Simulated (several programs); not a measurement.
What each method gives for SnFCl (Janus 2H monolayer)

SnFCl as a Janus 2H monolayer, relaxed with r2SCAN in the unnamed code, was computed with several methods. The sheet's in-plane cell has a = 3.802 Å, b = 3.802 Å (γ = 120.0°), and its outermost atoms lie 2.93 Å apart along the normal. Around Sn lie 3 F at 2.46 Å and 3 Cl at 2.86 Å; around F lie 3 Sn at 2.46 Å and 1 Cl at 2.93 Å; around Cl lie 3 Sn at 2.86 Å and 1 F at 2.93 Å. No spin polarisation and no zero-point or thermal motion; the cell was built from a prototype and may be hypothetical.

```cif
data_structure
_symmetry_space_group_name_H-M 'P 1'
_symmetry_Int_Tables_number 1
_cell_length_a 3.8019
_cell_length_b 3.8019
_cell_length_c 29.2136
_cell_angle_alpha 90.000
_cell_angle_beta 90.000
_cell_angle_gamma 120.000
_cell_volume 365.70
loop_
_atom_site_label
_atom_site_type_symbol
_atom_site_fract_x
_atom_site_fract_y
_atom_site_fract_z
_atom_site_occupancy
Sn1 Sn 0.33333 0.66667 0.31637 1
F1 F 0.66667 0.33333 0.35401 1
Cl1 Cl 0.66667 0.33333 0.25384 1
```
Two periodic directions, a and b.

Gaps and times are for a single point on this cell. Times are rough, from shared hosts (Arm Neoverse V1; Intel Xeon Platinum 8259CL CPU @ 2.50GHz), and each method has its own mesh and cell size. PM6 (MOPAC), PM7 (MOPAC), GFN1-xTB (tblite), GFN2-xTB (tblite) treat a cluster of cells at its zone centre, which samples few k points: where these miss a band edge, the gap comes out too large for that reason alone. Gaps from k meshes are read at a limited set of points (mesh, symmetry points, PBE's band edges), so each method's own least gap may be somewhat smaller. xTB and the PM methods were fitted mostly to molecules, and can miss a solid's gap by electronvolts. Minimal bases can be far off for gaps. Times of the plane-wave rungs are withheld (a dash), since they come from other jobs, hosts and meshes; the meshes of hybrids and Hartree-Fock don't converge their gaps to the digits shown. GLLB-SC's gap includes the derivative discontinuity. d marks a direct gap, i an indirect one (no mark: not told apart), a dash a value that wasn't computed or didn't pass its checks.

| method | kind | gap (eV) | atoms computed | processor time |
| --- | --- | --- | --- | --- |
| PM7 (MOPAC) | semi-empirical | 6.92 | cluster | – |
| PM6 (MOPAC) | semi-empirical | 6.89 | cluster | – |
| GFN1-xTB (tblite) | tight binding | 4.71 | cluster | – |
| GFN2-xTB (tblite) | tight binding | 4.00 | cluster | – |
| light PBE (260 eV, its own mesh) | light plane-wave | 2.64 i | 3 | 5.5 s |
| PBE/single zeta (GPAW) | small basis | 2.56 i | 3 | – |
| PBE | semilocal | 2.61 i | 3 | – |
| LDA | semilocal | 2.56 i | 3 | – |
| r2SCAN | semilocal | 2.82 i | 3 | – |
| GLLB-SC (GPAW) | model potential | 4.33 | 3 | – |
| PBE+SOC | semilocal | 2.56 i | 3 | – |
| PBE0 | hybrid | 4.12 i | 3 | – |
| HSE06 | hybrid | 3.41 i | 3 | – |
| r2SCANh | hybrid | 3.40 i | 3 | – |
| Hartree-Fock | exact exchange | 9.05 i | 3 | – |
| HSE06+SOC | hybrid | 3.36 i | 3 | – |

Against HSE06 (3.41 eV) the nearest gap at the points sampled is that of r2SCANh (-0.01 eV) and the farthest that of Hartree-Fock (+5.63 eV). HSE06 is only a yardstick of convenience, and nearness to it can be luck.

Only the rows marked +SOC include spin-orbit coupling.
